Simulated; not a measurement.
# Calculated 73Ge nuclear quadrupole resonance for Ge2Pt at a changed volume

Cell: an entry of the Crystallography Open Database (COD), relaxed with PBE at fixed cell and then changed (volume scaled by 1.02, ions relaxed).

Space group Pnnm (No. 58); a = 5.8173, b = 6.2380, c = 2.9333 Å.

| site | Wyckoff | site symmetry | x | y | z |
| --- | --- | --- | --- | --- | --- |
| Ge | 4g | ..m | 0.1664 | 0.6281 | 0.0000 |
| Pt | 2a | ..2/m | 0.0000 | 0.0000 | 0.0000 |

One atom of each set is listed.

Computed with an electronic-structure code: DFT, PBE, plane waves and PAW, scalar-relativistic, 420 eV cutoff, Γ-centred 8×8×16 k-points, Fermi–Dirac smearing 0.05 eV.

73Ge: I = 9/2, Q = -196.0 mb (year-2017 value). Static lattice, zero field.

(1) The simulated lines lie at 3.67, 5.01, 5.10, 7.07, 8.68 MHz. What are |C_Q|, η and |V_zz| at Ge?

Results:

(1) For I = 9/2 and η = 0 the lines are |C_Q|/24 times 1, 2, 3 and 4; η shifts the lowest up most. At large η the states mix, and weaker lines appear at sums of the main ones; lines under 5 % of the strongest are left out. Here |C_Q| = 44.1 MHz, η = 0.68 and |V_zz| = 9.30 × 10²¹ V/m². The calculation gives V_zz positive; the lines don't show the sign. The site has 3 Ge at 2.51–2.93 Å, 3 Pt at 2.51–2.56 Å.

The run finds no gap above 0.1 eV (a metal, or nearly one), so the gradients can move by 10 % or more with the k-mesh. Without spin–orbit coupling the gradients at and beside Pt can be off by some per cent, at some sites by more.

Run time: the run behind this (6 atoms in its input) took 36 s (wall time) on one thread of AMD EPYC 9R45 (Zen 5), with a peak memory of 1.4 GiB. Launch command: `dft run input.yaml --threads 1 --pin off --max-ram 3072MiB --backend cpu --events-out ev --progress --plain --runs-dir out`. The host was shared, and the program was a development build.
